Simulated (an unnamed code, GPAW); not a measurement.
# hexatriene-1,6-dithiol between two Ir chains: relaxation, then transmission at several levels, part 2 of 4

How well does hexatriene-1,6-dithiol between two Ir chains conduct once its atoms have relaxed, and how much do cheaper levels lose?

GPAW 26.7.0 and the unnamed code; unnamed-code plane waves; relaxation of the junction with the lead ends held; PAW set soft_1 (the session's first sound run).

So far. Step 2 (Relaxing the atoms): The relaxation lowered the energy of the cell by 2.80 eV.

## Step 3: Plane-wave reference (PBE)

A plane-wave run comes first: its basis does not favour the atoms, so it serves as the reference for the orbital bases.

This step: unnamed-code plane waves; Landauer transmission by layers, zero bias; PAW set soft_1 (unnamed code).

input.yaml

```yaml
crystal:
  lattice:
    - [12.1905066809, 0.0, 0.0]
    - [0.0, 9.0, 0.0]
    - [0.0, 0.0, 45.0449707443]
  atoms:
    - { symbol: Ir, position: [0.5, 0.5, 0.0255300421] }
    - { symbol: Ir, position: [0.5, 0.5, 0.0765901263] }
    - { symbol: Ir, position: [0.5, 0.5, 0.1276502106] }
    - { symbol: Ir, position: [0.5, 0.5, 0.1787102948] }
    - { symbol: Ir, position: [0.5, 0.5, 0.229770379] }
    - { symbol: Ir, position: [0.5, 0.5, 0.2808304632] }
    - { symbol: Ir, position: [0.3845429647, 0.5089031274, 0.3206875526] }
    - { symbol: Ir, position: [0.442512718, 0.5034061129, 0.3689003523] }
    - { symbol: S, position: [0.3279880097, 0.5057358625, 0.4058137575] }
    - { symbol: C, position: [0.3599729356, 0.5042600958, 0.4428245778] }
    - { symbol: H, position: [0.5357371956, 0.5004794774, 0.4480998943] }
    - { symbol: H, position: [0.2829833153, 0.5057125186, 0.455422965] }
    - { symbol: C, position: [0.4565117577, 0.5018309508, 0.4594910336] }
    - { symbol: C, position: [0.4543196368, 0.5013376784, 0.4906971329] }
    - { symbol: H, position: [0.627182646, 0.4981440618, 0.4987158834] }
    - { symbol: H, position: [0.3734633601, 0.5026610815, 0.5012986655] }
    - { symbol: C, position: [0.5463283608, 0.4994424792, 0.5093190915] }
    - { symbol: C, position: [0.5441287469, 0.4991301628, 0.540525777] }
    - { symbol: H, position: [0.7176608785, 0.4959495209, 0.5446106916] }
    - { symbol: H, position: [0.464893072, 0.5003829472, 0.5519118385] }
    - { symbol: C, position: [0.640652154, 0.4972177043, 0.5572005225] }
    - { symbol: S, position: [0.6725823281, 0.4963546038, 0.5942163377] }
    - { symbol: Ir, position: [0.5579826088, 0.4982712152, 0.6311156655] }
    - { symbol: Ir, position: [0.6157615888, 0.4950891471, 0.6793518078] }
    - { symbol: Ir, position: [0.5, 0.5, 0.7191695368] }
    - { symbol: Ir, position: [0.5, 0.5, 0.770229621] }
    - { symbol: Ir, position: [0.5, 0.5, 0.8212897052] }
    - { symbol: Ir, position: [0.5, 0.5, 0.8723497894] }
    - { symbol: Ir, position: [0.5, 0.5, 0.9234098737] }
    - { symbol: Ir, position: [0.5, 0.5, 0.9744699579] }
kpoints:
  mp_grid: { grid: [1, 1, 2] }
hamiltonian:
  xc: pbe
  pseudopotentials: { kind: paw, paw: { folder: soft_1 } }
scf:
  occupations: { method: fermi_dirac, width: 0.1 }
output:
  transmission:
    leads: [[0, 1]]
    e_range: [-2, 2]
    de: 0.025
    kmesh: [1, 1]
    reduced_basis: true
  write_potential: true
  write_density: true
  volumetric_format: npy
  elf: true
```

Run with:

```bash
dft run input.yaml --threads 4 --pin off --max-ram 8192MiB --backend cpu --events-out ev --progress --plain --runs-dir out
```

Numbers of over 12 decimals in the logs are rounded to 6 here.

Output:

```text
[...]
Crystal: 30 atoms, lattice volume = 4942.089 Å³
Basis set: ecut = 420 eV, 96589 PW (Γ)
Bands: 189, of which v1, the nominal top of the filled ones, is band 157 counted from 1 (156 counted from 0)
Symmetry: 1 space group operations
[...]
k-points: 2
[...]
SCF iter   1: F=—  HF=-194347.619702 eV  |F-HF|=—  |Δ(HF+E_count)|=         —  Δρ=2.70e-2  dr2=6.72e1  ethr=3.10e-3  ⟨swp⟩=8.0  Hψ=1563  notcnv=0  defer=2
[...]
SCF iter  13: F=-194335.629802 eV  HF=-194335.629802 eV  |F-HF|=5.69e-8  |Δ(HF+E_count)|=   6.90e-9  Δρ=5.65e-7  dr2=2.39e-8  ethr=3.18e-11  ⟨swp⟩=16.5  Hψ=1203  notcnv=0
SCF 1 converged in 13 iterations: F = -194335.629802 eV  dr2 = 2.39e-8
[...]
transmission: 8 of 80 steps passed
transmission: 16 of 80 steps passed
[...]
transmission: 80 of 80 steps passed
WARN: The output density's exchange-correlation potential varies sharply where the density is thin. Do not read a vacuum level from v_tot or v_xc, or from such a field of the output density. On a cell that repeats whose density bears no net charge and no dipole along the vacuum's axis use v_es (v_loc + v_h of the components); under efield.dipole_correction with no amplitude use v_es + v_field, which holds any externa [...]
SCF converged after 13 iterations
Free energy (F): -194335.629802 eV
[...]
Internal energy: -194334.074947 eV  (E = F + TS)
E sigma→0 (E₀):  -194334.852375 eV
Entropy (-TS):   -1.554855 eV (-51.828 meV/atom)
Fermi energy:    -3.698675 eV
[...]
--- Band table (eV) ---
  k-point 0: bands = [... 153 lower, -3.8141, -3.7996, -3.7672, -3.6909, -3.6898, -3.6764, -3.6694, -3.6216, ... 28 higher]
  k-point 1: bands = [... 153 lower, -3.8002, -3.7844, -3.7056, -3.6913, -3.6878, -3.6754, -3.6685, -3.6219, ... 28 higher]
--- Transmission ---
  basis      : 967 plane waves across, 80 finite elements along
  points     : 1, standing for a mesh of 1 x 1
  filling    : by the input's occupations and mesh, since the crystals that have channels conduct as metals do. If one of these is a semiconductor, that mesh has misplaced its level
  energies   : 161 from -2.000000 to 2.000000 eV about the Fermi level, 0.025000 eV apart; the leads are filled to 0.000000 eV, and channels, transmission and decay are at 0.000000 eV
  crystal 0  : Ir1, at the sites [0, 1], period 2.3000 Å, over 27.60 Å; its Hamiltonian steps by up to 12.4 meV
    offset         : up to 0.0000 Å between an atom of the period and one for which it stands
    filled         : 7.0 meV over the level at which it is neutral
    channels       : 6.000000e0 a spin
    conductance    : 4.0867e14 S/m² at 300 K; may be off by some 0.0 % by where its bands' edges are placed, 0.8 % from the distance to neutral
  junction   : crystal 0 to crystal 0, 0.70 to 43.44 Å
    transmission   : 3.805164e-1 a spin
    conductance    : 2.9412e13 S/m² at 300 K (2.9368e13 on every other energy)
    error estimate : 0.1 % from the energy spacing and 0.0 % from band edges of the leads and from resonances (wavevectors taken as independent; lower de), 8.3 % from the steps of its leads' Hamiltonians or their offsets (lay more layers), 0.2 % from the distance to neutral
    resistance     : 3.1553e-2 Ω µm² beyond half of each lead's own
```

Wall time 87 min (4 threads of Intel Xeon Platinum 8259CL at 2.50GHz (Skylake/Cascade Lake), shared host); peak memory 7.2 GiB.

This step gave:

| Quantity | Value |
| --- | --- |
| free energy | -194335.6298 eV |
| lead level | 0 eV from the Fermi level |
| transmission at the Fermi level (one spin) | 0.3805 |
| open channels of the lead at the Fermi level (one spin) | 6 |
| step of the potential along the lead | 12.4 meV |
| offset of the lead | 0 Å |
| filling of the lead less its bulk value, in size | 7 meV |
| conductance | 0.4165 G₀ |

One spin. Transmission, zone mean against energy, zero at the Fermi level:

energy (eV), transmission, zone mean and a bar:
```
   -2.000       0.27 ########
   -1.900       0.19 ######
   -1.800       0.13 ####
   -1.700       0.10 ###
   -1.600       0.07 ##
   -1.500       0.05 #
   -1.400       0.14 ####
   -1.350       0.90 ###########################
   -1.300       0.39 ############
   -1.200       0.15 ####
   -1.100       0.14 ####
   -1.000       0.05 #
   -0.900       0.42 #############
   -0.800       0.61 ##################
   -0.700       0.77 #######################
   -0.600       0.89 ###########################
   -0.500       0.97 #############################
   -0.425       1.00 ##############################
   -0.400       1.00 ##############################
   -0.300       0.89 ###########################
   -0.200       0.66 ####################
   -0.100       0.49 ###############
    0.000       0.38 ###########
    0.100       0.71 #####################
    0.200       0.98 #############################
    0.300       0.85 #########################
    0.400       0.51 ###############
    0.500       0.61 ##################
    0.550       0.98 #############################
    0.600       0.51 ###############
    0.700       0.05 #
    0.800       0.01 
    0.900       0.00 
    1.000       0.00 
    1.100       0.00 
    1.200       0.00 
    1.300       0.00 
    1.400       0.00 
    1.500       0.00 
    1.600       0.00 
    1.700       0.01 
    1.800       0.01 
    1.900       0.04 #
    1.975       0.61 ##################
    2.000       0.53 ################
```

One spin. The open channels, zone mean by energy, zero at the Fermi level:

energy (eV), open channels, zone mean and a bar from the least value:
```
   -2.000       3.00 
   -1.900       4.00 ##########
   -1.800       4.00 ##########
   -1.700       4.00 ##########
   -1.600       4.00 ##########
   -1.500       4.00 ##########
   -1.400       6.00 ##############################
   -1.300       6.00 ##############################
   -1.200       6.00 ##############################
   -1.100       6.00 ##############################
   -1.000       6.00 ##############################
   -0.900       6.00 ##############################
   -0.800       6.00 ##############################
   -0.700       6.00 ##############################
   -0.600       6.00 ##############################
   -0.500       6.00 ##############################
   -0.400       6.00 ##############################
   -0.300       6.00 ##############################
   -0.200       6.00 ##############################
   -0.100       6.00 ##############################
    0.000       6.00 ##############################
    0.100       4.00 ##########
    0.200       4.00 ##########
    0.300       4.00 ##########
    0.400       4.00 ##########
    0.500       4.00 ##########
    0.600       4.00 ##########
    0.700       4.00 ##########
    0.800       4.00 ##########
    0.900       4.00 ##########
    1.000       3.00 
    1.100       3.00 
    1.200       3.00 
    1.300       3.00 
    1.400       3.00 
    1.500       3.00 
    1.600       3.00 
    1.700       3.00 
    1.800       3.00 
    1.900       3.00 
    2.000       3.00
```

Crystal 0, spin -, k parallel (0, 0); distinct values, listed up to 1.5 1/Å. Im kz of the slowest decaying states against energy, zero at the Fermi level:

| energy (eV) | decay 1 (Å⁻¹) | decay 2 (Å⁻¹) | decay 3 (Å⁻¹) | decay 4 (Å⁻¹) |
| --- | --- | --- | --- | --- |
| -2.000 | 0.0255 | 0.550 | 0.550 | 1.31 |
| -1.800 | 0.447 | 0.447 | 1.29 | 1.31 |
| -1.600 | 0.302 | 0.303 | 1.27 | 1.29 |
| -1.400 | 1.25 | 1.27 | 1.34 | 1.42 |
| -1.200 | 1.23 | 1.25 | 1.32 | 1.40 |
| -1.000 | 1.21 | 1.23 | 1.30 | 1.38 |
| -0.800 | 1.18 | 1.21 | 1.28 | 1.37 |
| -0.600 | 1.16 | 1.19 | 1.25 | 1.35 |
| -0.400 | 1.14 | 1.17 | 1.23 | 1.33 |
| -0.200 | 1.12 | 1.14 | 1.21 | 1.31 |
| 0.000 | 1.09 | 1.12 | 1.19 | 1.29 |
| 0.200 | 0.245 | 0.245 | 1.07 | 1.10 |
| 0.400 | 0.368 | 0.368 | 1.04 | 1.08 |
| 0.600 | 0.451 | 0.451 | 1.02 | 1.05 |
| 0.800 | 0.515 | 0.515 | 0.994 | 1.03 |
| 1.000 | 0.101 | 0.567 | 0.567 | 0.968 |
| 1.200 | 0.200 | 0.611 | 0.611 | 0.942 |
| 1.400 | 0.260 | 0.648 | 0.648 | 0.915 |
| 1.600 | 0.305 | 0.681 | 0.888 | 0.925 |
| 1.800 | 0.341 | 0.710 | 0.860 | 0.898 |
| 2.000 | 0.372 | 0.735 | 0.831 | 0.872 |

Crystal 0, spin -, k parallel (0, 0). Table of Re kz of states that move upwards by energy, zero at the Fermi level:

| energy (eV) | channel 1 (Å⁻¹) | channel 2 (Å⁻¹) | channel 3 (Å⁻¹) | channel 4 (Å⁻¹) | channel 5 (Å⁻¹) | channel 6 (Å⁻¹) |
| --- | --- | --- | --- | --- | --- | --- |
| -2.000 | -0.682 | -0.682 | 0.706 | - | - | - |
| -1.800 | -0.649 | -0.649 | 0.261 | 0.723 | - | - |
| -1.600 | -0.617 | -0.617 | 0.371 | 0.740 | - | - |
| -1.400 | -0.586 | -0.586 | 0.152 | 0.152 | 0.456 | 0.757 |
| -1.200 | -0.556 | -0.556 | 0.382 | 0.382 | 0.528 | 0.775 |
| -1.000 | -0.526 | -0.526 | 0.527 | 0.528 | 0.592 | 0.795 |
| -0.800 | -0.496 | -0.496 | 0.649 | 0.652 | 0.652 | 0.816 |
| -0.600 | -0.467 | -0.467 | 0.699 | 0.769 | 0.769 | 0.841 |
| -0.400 | -0.438 | -0.438 | 0.742 | 0.871 | 0.887 | 0.888 |
| -0.200 | -0.409 | -0.409 | 0.777 | 0.907 | 1.02 | 1.02 |
| 0.000 | -0.381 | -0.380 | 0.806 | 0.952 | 1.21 | 1.21 |
| 0.200 | -0.352 | -0.351 | 0.829 | 1.00 | - | - |
| 0.400 | -0.323 | -0.322 | 0.849 | 1.06 | - | - |
| 0.600 | -0.294 | -0.293 | 0.868 | 1.13 | - | - |
| 0.800 | -0.264 | -0.263 | 0.885 | 1.22 | - | - |
| 1.000 | -0.234 | -0.233 | 0.901 | - | - | - |
| 1.200 | -0.203 | -0.202 | 0.917 | - | - | - |
| 1.400 | -0.170 | -0.170 | 0.933 | - | - | - |
| 1.600 | -0.136 | -0.135 | 0.948 | - | - | - |
| 1.800 | -0.0985 | -0.0976 | 0.963 | - | - | - |
| 2.000 | -0.0508 | -0.0497 | 0.979 | - | - | - |

The electrostatic potential energy of an electron (with the applied field's), less the Fermi level, planar mean oscillates, so the rows of the table below give means over windows of 2.25 Å about each position, cut where the curve ends. Its first 14 maxima inside the range that stand out by 2 % of the span (Å: eV): 2.3: 5.37, 4.6: 5.35, 6.9: 5.32, 9.1: 5.25, 11.5: 5.12, 13.5: 4.40, 15.5: 4.74, 17.6: 4.22, 19.1: 4.38, 21.4: 4.18, 23.6: 4.18, 25.9: 4.38, 27.6: 4.22, 29.6: 4.74. Its first 14 minima: 1.1: 3.98, 3.5: 3.97, 5.8: 3.94, 8.0: 3.89, 10.4: 3.82, 12.7: 3.57, 14.5: 3.48, 16.6: 3.40, 18.3: 3.81, 20.4: 3.29, 22.5: 3.23, 24.6: 3.29, 26.7: 3.81, 28.4: 3.40.

Table of electrostatic potential energy of an electron (with the applied field's), less the Fermi level, planar mean by z; means over each step:

| z (Å) | electrostatic potential energy of an electron (with the applied field's), less the Fermi level, planar mean (eV) |
| --- | --- |
| 1.12 | 4.66 |
| 3.38 | 4.64 |
| 5.62 | 4.62 |
| 7.88 | 4.58 |
| 10.12 | 4.49 |
| 12.38 | 4.26 |
| 14.62 | 4.07 |
| 16.88 | 3.88 |
| 19.12 | 3.93 |
| 21.38 | 3.67 |
| 23.62 | 3.67 |
| 25.88 | 3.92 |
| 28.12 | 3.87 |
| 30.38 | 4.08 |
| 32.62 | 4.25 |
| 34.88 | 4.49 |
| 37.12 | 4.57 |
| 39.38 | 4.62 |
| 41.62 | 4.64 |
| 43.88 | 4.63 |

The valence density, planar mean oscillates, so the rows of the table below give means over windows of 2.25 Å about each position, cut where the curve ends. Its first 14 maxima inside the range that stand out by 2 % of the span (Å: e/Å³): 1.1: 0.133, 3.5: 0.132, 5.8: 0.133, 8.0: 0.133, 10.4: 0.133, 12.7: 0.134, 14.5: 0.134, 16.6: 0.136, 18.0: 0.0377, 20.3: 0.0642, 22.5: 0.0635, 24.8: 0.0642, 27.0: 0.0378, 28.4: 0.136. Its first 14 minima: 2.3: 0.0206, 4.6: 0.0206, 6.9: 0.0205, 9.1: 0.0206, 11.5: 0.0210, 13.5: 0.0383, 15.5: 0.0236, 17.6: 0.0354, 19.1: 0.0235, 21.4: 0.0255, 23.6: 0.0255, 25.9: 0.0235, 27.4: 0.0354, 29.6: 0.0235.

The valence density, planar mean by z; means over each step:

z (Å), valence density, planar mean (e/Å³) and a bar from the least value:
```
     1.12      0.068 ##########################
     3.38      0.068 ##########################
     5.62      0.068 ##########################
     7.88      0.068 ##########################
    10.12      0.068 ##########################
    12.38      0.070 ###########################
    14.62      0.072 ############################
    16.88      0.074 ##############################
    19.12      0.035 
    21.38      0.042 #####
    23.62      0.042 #####
    25.88      0.035 
    28.12      0.074 ##############################
    30.38      0.072 ############################
    32.62      0.071 ###########################
    34.88      0.068 ##########################
    37.12      0.068 ##########################
    39.38      0.068 ##########################
    41.62      0.068 ##########################
    43.88      0.071 ###########################
```

Valence density in the ca plane at fractional y = 0.495, with atoms of Ir and S and C and H within 0.2 Å of it. It is the smooth field of the valence electrons, not physical close to the nuclei.

Values in e/Å³, 13 rows by 16 columns, each cell a mean:
```
0.0 0.0 0.0 0.0 0.0 0.0 0.0 0.0 0.0 0.0 0.0 0.0 0.0 0.0 0.0 0.0
0.0 0.0 0.0 0.0 0.0 0.0 0.0 0.0 0.0 0.0 0.0 0.0 0.0 0.0 0.0 0.0
0.0 0.0 0.0 0.0 0.0 0.0 0.0 0.0 0.1 0.1 0.0 0.0 0.0 0.0 0.0 0.0
0.0 0.0 0.0 0.0 0.0 0.0 0.7 0.7 0.7 0.7 0.1 0.1 0.3 0.2 0.0 0.0
0.0 0.0 0.0 0.0 0.6 0.4 0.7 1.6 1.0 0.9 1.1 0.6 4.9 2.9 0.1 0.1
0.0 0.0 0.5 0.1 0.9 1.6 1.6 1.0 0.3 0.8 6.8 2.6 3.6 2.4 2.2 0.7
0.1 0.1 1.2 1.2 1.6 1.0 1.2 0.8 0.0 0.2 2.3 0.8 0.2 0.8 7.3 2.2
0.6 0.5 1.5 1.1 1.5 0.4 0.1 0.2 0.0 0.0 0.1 0.0 0.0 0.1 1.0 0.4
0.9 1.2 1.5 0.3 0.4 0.2 0.0 0.0 0.0 0.0 0.0 0.0 0.0 0.0 0.0 0.0
0.7 0.3 0.6 0.2 0.0 0.0 0.0 0.0 0.0 0.0 0.0 0.0 0.0 0.0 0.0 0.0
0.0 0.0 0.0 0.0 0.0 0.0 0.0 0.0 0.0 0.0 0.0 0.0 0.0 0.0 0.0 0.0
0.0 0.0 0.0 0.0 0.0 0.0 0.0 0.0 0.0 0.0 0.0 0.0 0.0 0.0 0.0 0.0
0.0 0.0 0.0 0.0 0.0 0.0 0.0 0.0 0.0 0.0 0.0 0.0 0.0 0.0 0.0 0.0
```
Columns run along c (16.0 Å, from fractional 0.40 to 0.75 of the cell), rows up along a (12.2 Å). Atoms in or near the plane, at fractional coordinates: S at (0.41, 0.33), C at (0.44, 0.36), H at (0.45, 0.54), H at (0.46, 0.28), C at (0.46, 0.46), C at (0.49, 0.45), H at (0.50, 0.63), H at (0.50, 0.37), C at (0.51, 0.55), C at (0.54, 0.54), H at (0.54, 0.72), H at (0.55, 0.46), C at (0.56, 0.64), S at (0.59, 0.67) and more.

ELF in the ca plane at fractional y = 0.495, with atoms of Ir and S and C and H within 0.2 Å of it. It is the smooth field of the valence electrons, not physical close to the nuclei.

Ten even steps from '0' (0.00 × 1e-1) to '9' (9.98 × 1e-1), each cell a mean:
```
00000000000000000000000000000000000000000000
00000000000000000000000000000000000000000000
00000000000000000000000012100000000000000000
00000000000000001210000255410000000000000000
00000000000000015884001588740000000000000000
00000000001110017999402799851000011111100000
00000000003774005999734788862111112222100000
00000000005999501698667401653233234543111100
00001563004999930263168635743444345554233221
00004999401699755578655567535554345554343333
10006999820264168416521133355454344443455433
10003899854478567558740011235552244333555543
22100365268437522599982000124431123222555533
45422476467447620399993000123331111112344323
77667457633699961048971000012221000012222112
51278426520499982002310000001110000001111101
63365589971059983000000000000000000000000000
99962289994002441000000000000000000000000000
89851049984000000000000000000000000000000000
67630003552000000000000000000000000000000000
33210000000000000000000000000000000000000000
01000000000000000000000000000000000000000000
00000000000000000000000000000000000000000000
00000000000000000000000000000000000000000000
```
Columns run along c (16.0 Å, from fractional 0.40 to 0.75 of the cell), rows up along a (12.2 Å). Atoms in or near the plane, at fractional coordinates: S at (0.41, 0.33), C at (0.44, 0.36), H at (0.45, 0.54), H at (0.46, 0.28), C at (0.46, 0.46), C at (0.49, 0.45), H at (0.50, 0.63), H at (0.50, 0.37), C at (0.51, 0.55), C at (0.54, 0.54), H at (0.54, 0.72), H at (0.55, 0.46), C at (0.56, 0.64), S at (0.59, 0.67) and more.

Electrostatic potential energy in the ca plane at fractional y = 0.495, with atoms of Ir and S and C and H within 0.2 Å of it. With pseudopotentials it is smooth inside the atoms' cores, unlike the true potential.

Ten even steps from '0' (-62 eV) to '9' (2 eV), each cell a mean:
```
99999999999999999999999999999999999999999999
99999999999999999999999999999999999999999999
99999999999999999999999999999999999999999999
99999999999999999999999999999999999999999999
99999999999999999999999999999999999999999999
99999999999999999999999999999999999999999889
99999999999999999999999999999999999999998547
99999999999999999999999999999999999989999743
99999999999999999999999999999999999647999720
98889998888999999999999999999999999754687544
74224885223799999999999999999658999830152016
50000561000489999875468999999646787642364237
61001673000477788720005899999720252037898744
87557897556741026610004889998631363137999977
99999999998610003753236655773136888646999999
99999999999740016898886322362027999867999999
99999999999987678999997322477656899999999999
99999999999999999999999766899866899999999999
99999999999999999999999999999999999999999999
99999999999999999999999999999999999999999999
99999999999999999999999999999999999999999999
99999999999999999999999999999999999999999999
99999999999999999999999999999999999999999999
99999999999999999999999999999999999999999999
```
Columns run along c (16.0 Å, from fractional 0.21 to 0.56 of the cell; values clipped at the 3rd and 97th percentile), rows up along a (12.2 Å). Atoms in or near the plane, at fractional coordinates: Ir at (0.23, 0.50), Ir at (0.28, 0.50), Ir at (0.32, 0.38), Ir at (0.37, 0.44), S at (0.41, 0.33), C at (0.44, 0.36), H at (0.45, 0.54), H at (0.46, 0.28), C at (0.46, 0.46), C at (0.49, 0.45), H at (0.50, 0.63), H at (0.50, 0.37), C at (0.51, 0.55), C at (0.54, 0.54) and more.

The largest of the program's own error estimates on the conductance is 8.3 %. T at the Fermi level is 0.381 of 6 open channels a spin, without spin-orbit coupling, which is large for these atoms.

[end of part 2 of 4]

[Logs are printed without paths, hosts, clocks, repeated set-up lines and the standing remarks that a program may print on its own settings, such as how far it seeks lower states.]

[Hosts, paths, dates, database ids (printed as entryN), source tags and the programs' standing remarks are cut or masked in the printed files.]
